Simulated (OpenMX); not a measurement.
# CsLiCr2Te2S3 (Pm) in OpenMX: notebook, part 2 of 2

OpenMX 3.8.5.

## (4) Single point, PBE, collinear spin, ferromagnetic start, 27.10 Å³/atom

CsLiCr2Te2S3.dat reads:

```
System.CurrrentDirectory             ./
System.Name                          CsLiCr2Te2S3
DATA.PATH                            ./DFT_DATA13
level.of.stdout                      1
level.of.fileout                     0
Species.Number                       5
<Definition.of.Atomic.Species
  Cs  Cs12.0-s2p2d1          Cs_PBE13
  Li  Li8.0-s3p1             Li_PBE13
  Cr  Cr6.0-s2p2d1           Cr_PBE13
  Te  Te7.0-s3p2d2           Te_PBE13
  S   S7.0-s2p2d1            S_PBE13
Definition.of.Atomic.Species>

Atoms.Number                         9
Atoms.SpeciesAndCoordinates.Unit     FRAC
<Atoms.SpeciesAndCoordinates
    1  Cs    0.0773900000    0.0000000000    0.3770600000   4.500  4.500
    2  Li    0.8642400000    0.5000000000    0.7888300000   1.500  1.500
    3  Cr    0.1264600000    0.0000000000    0.9461600000   8.500  5.500
    4  Cr    0.5929000000    0.5000000000    0.9716500000   8.500  5.500
    5  Te    0.5083800000    0.0000000000    0.1527000000   8.000  8.000
    6  Te    0.5561200000    0.0000000000    0.7489300000   8.000  8.000
    7  S     0.8742600000    0.0000000000    0.6850200000   3.000  3.000
    8  S     0.2517600000    0.5000000000    0.8440200000   3.000  3.000
    9  S     0.9629400000    0.5000000000    0.0535700000   3.000  3.000
Atoms.SpeciesAndCoordinates>

Atoms.UnitVectors.Unit               Ang
<Atoms.UnitVectors
     7.0568400000    0.0000000000    0.0078800000
     0.0000000000    3.9806000000    0.0000000000
    -2.6830200000    0.0000000000    8.6786900000
Atoms.UnitVectors>

scf.XcType                           GGA-PBE
scf.SpinPolarization                 on
scf.ElectronicTemperature            580.226
scf.energycutoff                     500.0
scf.maxIter                          160
scf.EigenvalueSolver                 band
scf.Kgrid                            5 7 3
scf.Mixing.Type                      rmm-diisk
scf.Init.Mixing.Weight               0.01
scf.Min.Mixing.Weight                0.001
scf.Max.Mixing.Weight                0.2
scf.Mixing.History                   40
scf.Mixing.StartPulay                15
scf.criterion                        1.0e-8
MD.Type                              nomd
```

Potentials or basis: OpenMX 2013 PBE set, Cs12.0-s2p2d1, Li8.0-s3p1, Cr6.0-s2p2d1, Te7.0-s3p2d2, S7.0-s2p2d1, fixed grid of 90 × 54 × 120 points.

The run is started by

```
> openmx CsLiCr2Te2S3.dat -nt 1 > CsLiCr2Te2S3.std
```

CsLiCr2Te2S3.out:

```text
Required cutoff energy (Ryd) for 3D-grids = 500.0000
      Used cutoff energy (Ryd) for 3D-grids = 492.1624, 508.6189, 528.0280
  Num. of grids of a-, b-, and c-axes = 90, 54, 120

  Num.Grid1.    90
  Num.Grid2.    54
  Num.Grid3.   120

  Cell_Volume =   1645.733047879028 (Bohr^3)
  GridVol     =      0.002821901660 (Bohr^3)
  Cell vectors (bohr) of the grid cell (gtv)
    gtv_a =  0.148172154947,  0.000000000000,  0.000165456009
    gtv_b =  0.000000000000,  0.139300801299,  0.000000000000
    gtv_c = -0.042251438516,  0.000000000000,  0.136669550332
    |gtv_a| =  0.148172247325
    |gtv_b| =  0.139300801299
    |gtv_c| =  0.143051564286

***********************************************************

***********************************************************
                  SCF history at MD= 1
***********************************************************

   SCF=   1  NormRD=  1.000000000000  Uele= -87.986527555385
   SCF=   2  NormRD=  5.587452978146  Uele= -88.001223283283
   SCF=   3  NormRD=  5.579554556957  Uele= -88.002649397710
   SCF=   4  NormRD=  4.142068531423  Uele= -88.290644697058
   SCF=   5  NormRD=  3.350245936750  Uele= -88.314327512541
   SCF=   6  NormRD=  2.722477343778  Uele= -88.318201123171
   SCF=   7  NormRD=  2.236827655643  Uele= -88.301793249998
   SCF=   8  NormRD=  1.847258559855  Uele= -88.276777200465
   SCF=   9  NormRD=  1.531714717218  Uele= -88.249083742792
   SCF=  10  NormRD=  1.274432027193  Uele= -88.221161432526
[... 15 lines left out ...]
   SCF=  26  NormRD=  0.000123804966  Uele= -87.983417427207
   SCF=  27  NormRD=  0.000071467458  Uele= -87.983418034757
   SCF=  28  NormRD=  0.000031324512  Uele= -87.983383556523
   SCF=  29  NormRD=  0.000015550390  Uele= -87.983395372177
   SCF=  30  NormRD=  0.000006485376  Uele= -87.983394990493
   SCF=  31  NormRD=  0.000001493750  Uele= -87.983394636996
   SCF=  32  NormRD=  0.000000573884  Uele= -87.983394734140
   SCF=  33  NormRD=  0.000000137091  Uele= -87.983394721232
   SCF=  34  NormRD=  0.000000078699  Uele= -87.983394693143
   SCF=  35  NormRD=  0.000000009864  Uele= -87.983394699034

***********************************************************
        Total energy (Hartree) at MD = 1
***********************************************************

  Uele.        -87.983394699034

  Ukin.        230.025033751905
  UH0.       -3484.181916442935
  UH1.           0.039860516227
  Una.        -202.959977734028
  Unl.         -43.270237969415
  Uxc0.        -37.512534265423
  Uxc1.        -33.289231404849
  Ucore.      3137.239816353704
  Uhub.          0.000000000000
  Ucs.           0.000000000000
  Uzs.           0.000000000000
  Uzo.           0.000000000000
  Uef.           0.000000000000
  UvdW           0.000000000000
  Utot.       -433.909187194815

  Note:
[... 19 lines left out ...]
  (see also PRB 72, 045121(2005) for the energy contributions)

  Chemical potential (Hartree)      -0.180392150226

***********************************************************
           Eigenvalues (Hartree) of SCF KS-eq.
***********************************************************

   Chemical Potential (Hatree) =  -0.18039215022554
   Number of States            =  89.99999999999991
   Eigenvalues
              Up-spin           Down-spin

   kloop=0
   k1=  -0.40000 k2=  -0.42857 k3=  -0.33333

    1   -2.88713531703769  -2.76895592977680
    2   -2.87432383977416  -2.76109575292379
    3   -1.86482849648077  -1.86489122127703
    4   -1.83356338573550  -1.71948508714981
    5   -1.83345239537200  -1.71478743961010
    6   -1.83301953960333  -1.71130232906535
[... 46 lines left out ...]
   53   -0.10639553559155  -0.08231681423068
   54   -0.05804715475557  -0.05351809211722
   [... 68 higher levels ...]

   kloop=1
   k1=  -0.40000 k2=  -0.42857 k3=   0.00000

    1   -2.88713347615333  -2.76895483768915
    2   -2.87432336961682  -2.76109577472894
    3   -1.86482844765311  -1.86489118540536
    4   -1.83356166961752  -1.71948452576072
    5   -1.83345179222815  -1.71478811018858
    6   -1.83302006128615  -1.71130088305416
[... 46 lines left out ...]
   53   -0.10588808489500  -0.08081822780959
   54   -0.06081584755019  -0.05267587805361
   [... 68 higher levels ...]

   [... 50 further k-points ...]

   kloop=52
   k1=   0.00000 k2=  -0.00000 k3=   0.00000

    1   -2.88721708082109  -2.76903639964475
    2   -2.87441442402407  -2.76118129521928
    3   -1.86490446833812  -1.86496790638120
    4   -1.83346497417672  -1.71936438185690
    5   -1.83338997737333  -1.71482910462371
    6   -1.83305955608851  -1.71121687600418
[... 46 lines left out ...]
   53   -0.10890625004611  -0.07258755967194
   54   -0.08629679680275  -0.07156153688277
   [... 68 higher levels ...]

***********************************************************
                   Mulliken populations
***********************************************************

  Total spin moment (muB)   6.000037031

                    Up spin      Down spin     Sum           Diff
      1   Cs      4.282221208  4.285612472   8.567833680  -0.003391264
      2   Li      1.290569592  1.315042854   2.605612446  -0.024473262
      3   Cr      8.760940424  5.148161951  13.909102374   3.612778473
      4   Cr      8.726708254  5.263657875  13.990366129   3.463050380
      5   Te      7.863323143  8.277547874  16.140871017  -0.414224732
      6   Te      7.975522448  8.138596803  16.114119251  -0.163074354
      7    S      3.109244638  3.180399137   6.289643775  -0.071154499
      8    S      2.931135766  3.183963721   6.115099487  -0.252827955
      9    S      3.060353042  3.206998798   6.267351840  -0.146645755

 Sum of MulP: up   =    48.00002 down          =    41.99998
              total=    90.00000 ideal(neutral)=    90.00000

  Decomposed Mulliken populations

    1   Cs          Up spin      Down spin     Sum           Diff
            multiple
  s           0    1.000051881  1.000024237   2.000076118   0.000027645
   sum over m      1.000051881  1.000024237   2.000076118   0.000027645
  s           1    0.096393381  0.096980316   0.193373697  -0.000586935
   sum over m      0.096393381  0.096980316   0.193373697  -0.000586935
   sum over m+mul  1.096445262  1.097004552   2.193449815  -0.000559290
  px          0    0.996990071  0.997221153   1.994211224  -0.000231082
  py          0    0.993547055  0.993401849   1.986948904   0.000145206
  pz          0    0.995864211  0.995926499   1.991790710  -0.000062288
   sum over m      2.986401337  2.986549501   5.972950838  -0.000148164
  px          1    0.036716318  0.039702099   0.076418417  -0.002985781
  py          1    0.014207071  0.013000657   0.027207728   0.001206414
  pz          1    0.048200141  0.050978416   0.099178556  -0.002778275
   sum over m      0.099123529  0.103681173   0.202804702  -0.004557643
   sum over m+mul  3.085524866  3.090230673   6.175755540  -0.004705807
  d3z^2-r^2   0    0.017853067  0.017545853   0.035398920   0.000307214
  dx^2-y^2    0    0.018065853  0.018183341   0.036249194  -0.000117488
  dxy         0    0.006841387  0.006342803   0.013184190   0.000498584
  dxz         0    0.025864878  0.027000794   0.052865672  -0.001135916
  dyz         0    0.031625895  0.029304456   0.060930350   0.002321439
   sum over m      0.100251079  0.098377247   0.198628326   0.001873833
   sum over m+mul  0.100251079  0.098377247   0.198628326   0.001873833
[... 177 lines left out ...]
            multiple
  s           0    0.913364982  0.920482974   1.833847956  -0.007117993
   sum over m      0.913364982  0.920482974   1.833847956  -0.007117993
  s           1   -0.006087703 -0.005226990  -0.011314693  -0.000860713
   sum over m     -0.006087703 -0.005226990  -0.011314693  -0.000860713
   sum over m+mul  0.907277279  0.915255985   1.822533264  -0.007978706
  px          0    0.655776274  0.747161886   1.402938161  -0.091385612
  py          0    0.690600588  0.762352300   1.452952888  -0.071751712
  pz          0    0.777238747  0.765271168   1.542509915   0.011967579
   sum over m      2.123615609  2.274785355   4.398400963  -0.151169746
  px          1   -0.013441886 -0.009930899  -0.023372785  -0.003510987
  py          1   -0.009773270 -0.005964614  -0.015737884  -0.003808655
  pz          1    0.006153576  0.006225838   0.012379414  -0.000072262
   sum over m     -0.017061580 -0.009669675  -0.026731255  -0.007391904
   sum over m+mul  2.106554029  2.265115679   4.371669708  -0.158561650
  d3z^2-r^2   0    0.006599842  0.003674127   0.010273969   0.002925715
  dx^2-y^2    0    0.009522455  0.006549997   0.016072452   0.002972458
  dxy         0    0.011004209  0.003823802   0.014828011   0.007180407
  dxz         0    0.011198096  0.007347641   0.018545737   0.003850456
  dyz         0    0.008197132  0.005231567   0.013428699   0.002965565
   sum over m      0.046521734  0.026627134   0.073148868   0.019894601
   sum over m+mul  0.046521734  0.026627134   0.073148868   0.019894601

***********************************************************
       xyz-coordinates (Ang) and forces (Hartree/Bohr)
***********************************************************

<coordinates.forces
  9
    1    Cs    -0.46553   0.00000   3.27300   0.000601227027  0.000000000083 -0.001389156574
    2    Li     3.98236   1.99030   6.85282   0.002592822270 -0.000000002158  0.000703605655
    3    Cr    -1.64616   0.00000   8.21243  -0.002335635565 -0.000000007147  0.003123599022
    4    Cr     1.57704   1.99030   8.43732   0.003403590866  0.000000002060  0.003266683919
    5    Te     3.17786   0.00000   1.32924  -0.000076195176 -0.000000000325  0.003060864349
    6    Te     1.91506   0.00000   6.50411  -0.014546355185 -0.000000005340 -0.001001001147
    7     S     4.33159   0.00000   5.95197   0.012141311345  0.000000004648 -0.007099989883
    8     S    -0.48789   1.99030   7.32697  -0.003570334186  0.000000006977 -0.005274413967
    9     S     6.65158   1.99030   0.47251   0.001726950185  0.000000001205  0.004274024599
coordinates.forces>

***********************************************************
       Fractional coordinates of the final structure
***********************************************************

     1     Cs     0.07739000000000   0.00000000000000   0.37706000000000
     2     Li     0.86424000000000   0.50000000000000   0.78883000000000
     3     Cr     0.12646000000000   0.00000000000000   0.94616000000000
     4     Cr     0.59290000000000   0.50000000000000   0.97165000000000
     5     Te     0.50838000000000   0.00000000000000   0.15270000000000
     6     Te     0.55612000000000   0.00000000000000   0.74893000000000
     7      S     0.87426000000000   0.00000000000000   0.68502000000000
     8      S     0.25176000000000   0.50000000000000   0.84402000000000
     9      S     0.96294000000000   0.50000000000000   0.05357000000000
```

Run time: 20 min. Hardware: 1 thread of Intel Xeon Platinum 8375C at 2.90GHz (Ice Lake), shared host; peak memory 5.3 GiB.

Results:

| Property | Result |
| --- | --- |
| Free energy | -11807.2709 eV |
| Largest force | 0.750 eV/Å |
| Band gap on the k mesh | 0.45 eV, indirect (least direct gap 0.72 eV) |
| Net moment | 6.00 μB per cell |
| Site moments | Cs -0.00; Li -0.02; Cr +3.61, +3.46; Te -0.41, -0.16; S -0.07, -0.25, -0.15 μB |
| Mulliken charges | Cs +0.43; Li +0.39; Cr +0.09, +0.01; Te -0.14, -0.11; S -0.29, -0.12, -0.27 e |

Caveat: the basis has few d functions beyond the semicore shells, which can make volumes several per cent too large; the transition metal has a single d function, too few for pressures, volumes and moments; Mulliken charges move with the basis; spin-orbit coupling is left out, which moves the levels of the heavy elements; an odd mesh through Γ misses points on the zone boundary, where band edges often lie; the basis of atomic orbitals isn't converged, which shifts pressures, moduli and gaps; only a ferromagnetic start was run, and an antiferromagnetic order may lie lower in energy.

## (5) Single point, PBE, collinear spin, ferromagnetic start, 26.56 Å³/atom (volume scaled by 0.98)

Changes to CsLiCr2Te2S3.dat since step 4:

```diff
@@ -30,5 +30,5 @@
 <Atoms.UnitVectors
-     7.0568400000    0.0000000000    0.0078800000
-     0.0000000000    3.9806000000    0.0000000000
-    -2.6830200000    0.0000000000    8.6786900000
+     7.0094772307    0.0000000000    0.0078271125
+     0.0000000000    3.9538837588    0.0000000000
+    -2.6650126118    0.0000000000    8.6204420033
 Atoms.UnitVectors>
@@ -38,3 +38,2 @@
 scf.ElectronicTemperature            580.226
-scf.energycutoff                     500.0
 scf.maxIter                          160
@@ -50 +49,3 @@
 MD.Type                              nomd
+scf.Ngrid                            90 54 120
+scf.energycutoff                     500.0
```

The run is started by

```
> openmx CsLiCr2Te2S3.dat -nt 1 > CsLiCr2Te2S3.std
```

Run time: 21 min. Hardware: 1 thread of Intel Xeon Platinum 8375C at 2.90GHz (Ice Lake), shared host; peak memory 5.4 GiB.

Results (log left out):

| Item | Value |
| --- | --- |
| Free energy | -11807.2237 eV |
| Largest force | 0.930 eV/Å |
| Band gap on the k mesh | 0.48 eV, indirect (least direct gap 0.75 eV) |
| Net moment | 6.00 μB per cell |
| Site moments | Cs -0.00; Li -0.02; Cr +3.58, +3.43; Te -0.39, -0.15; S -0.07, -0.23, -0.13 μB |
| Mulliken charges | Cs +0.43; Li +0.41; Cr +0.08, -0.01; Te -0.13, -0.11; S -0.29, -0.11, -0.26 e |

Caveat: the basis has few d functions beyond the semicore shells, which can make volumes several per cent too large; the transition metal has a single d function, too few for pressures, volumes and moments; Mulliken charges move with the basis; spin-orbit coupling is left out, which moves the levels of the heavy elements; an odd mesh through Γ misses points on the zone boundary, where band edges often lie; the basis of atomic orbitals isn't converged, which shifts pressures, moduli and gaps; only a ferromagnetic start was run, and an antiferromagnetic order may lie lower in energy.

## (6) Single point, PBE, collinear spin, ferromagnetic start, 27.64 Å³/atom (volume scaled by 1.02)

Changes to CsLiCr2Te2S3.dat since step 5:

```diff
@@ -30,5 +30,5 @@
 <Atoms.UnitVectors
-     7.0094772307    0.0000000000    0.0078271125
-     0.0000000000    3.9538837588    0.0000000000
-    -2.6650126118    0.0000000000    8.6204420033
+     7.1035754017    0.0000000000    0.0079321870
+     0.0000000000    4.0069623577    0.0000000000
+    -2.7007888622    0.0000000000    8.7361664432
 Atoms.UnitVectors>
```

Potentials or basis: OpenMX 2013 PBE set, Cs12.0-s2p2d1, Li8.0-s3p1, Cr6.0-s2p2d1, Te7.0-s3p2d2, S7.0-s2p2d1, fixed grid of 90 × 54 × 120 points.

The run is started by

```
> openmx CsLiCr2Te2S3.dat -nt 1 > CsLiCr2Te2S3.std
```

Wall time 22 min (1 thread of Intel Xeon Platinum 8375C at 2.90GHz (Ice Lake), shared host); peak memory 5.3 GiB.

It converged, with:

| Property | Result |
| --- | --- |
| Free energy | -11807.2871 eV |
| Largest force | 0.586 eV/Å |
| Band gap on the k mesh | 0.42 eV, indirect (least direct gap 0.70 eV) |
| Net moment | 6.00 μB per cell |
| Site moments | Cs -0.00; Li -0.02; Cr +3.64, +3.50; Te -0.44, -0.17; S -0.07, -0.27, -0.16 μB |
| Mulliken charges | Cs +0.43; Li +0.38; Cr +0.11, +0.03; Te -0.15, -0.12; S -0.29, -0.12, -0.27 e |

Caveat: the basis has few d functions beyond the semicore shells, which can make volumes several per cent too large; the transition metal has a single d function, too few for pressures, volumes and moments; Mulliken charges move with the basis; spin-orbit coupling is left out, which moves the levels of the heavy elements; an odd mesh through Γ misses points on the zone boundary, where band edges often lie; the basis of atomic orbitals isn't converged, which shifts pressures, moduli and gaps; only a ferromagnetic start was run, and an antiferromagnetic order may lie lower in energy.
